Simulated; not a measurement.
Level of theory: DFT PBE, scalar-relativistic, plane waves, PAW. All cells share a 420 eV cutoff and Γ-centred k meshes spaced at most about 0.3 Å⁻¹ (about 0.25 or finer for metals, 2π included). No spin polarisation.

Temperature and zero-point effects are left out.

Compare these two cells of CdGa₂O₃, each relaxed at this level.

A.

```yaml
crystal:
  lattice:
    - [2.87128, 0.00000, 0.00000]
    - [0.00000, 2.87128, 0.00000]
    - [0.00000, 0.00000, 8.61874]
  atoms:
    - { symbol: Cd, position: [0.00000, 0.00000, 0.00000] }
    - { symbol: Ga, position: [0.00000, 0.00000, 0.33540] }
    - { symbol: Ga, position: [0.00000, 0.00000, 0.66460] }
    - { symbol: O, position: [0.50000, 0.50000, 0.17503] }
    - { symbol: O, position: [0.50000, 0.50000, 0.50000] }
    - { symbol: O, position: [0.50000, 0.50000, 0.82497] }
```

B.

```yaml
crystal:
  lattice:
    - [3.16082, 0.00000, 0.00000]
    - [0.00000, 3.16082, 0.00000]
    - [0.00000, 0.00000, 8.44315]
  atoms:
    - { symbol: Cd, position: [0.00000, 0.00000, 0.00000] }
    - { symbol: Ga, position: [0.00000, 0.50000, 0.63519] }
    - { symbol: Ga, position: [0.50000, 0.00000, 0.36481] }
    - { symbol: O, position: [0.50000, 0.50000, 0.00000] }
    - { symbol: O, position: [0.00000, 0.50000, 0.39078] }
    - { symbol: O, position: [0.50000, 0.00000, 0.60922] }
```

Question: Which is lower in energy, and by how much?

Answer: B is lower, by 0.39 eV/atom. A has Cd and Ga ordered on caesium chloride sites, space group P4/mmm (No. 123), 11.8 Å³/atom and no gap on its mesh; B has space group P-4m2 (No. 115), 14.1 Å³/atom and no gap. Counting O atoms around Cd and Ga (those within 1.25 times the shortest such distance or 1.15 times the sum of covalent radii; the shortest distance is added where it is long for a bond), A has Cd 8 from 2.5 Å, Ga 8 from 2.5 Å and B has Cd 4, Ga 5. Both come from invented guesses.

Weakly bound directions are ill-defined at this level, which has no dispersion term (P-4m2), and this can change margins and order among such cells. Cells relaxed within their symmetry can be saddle points.
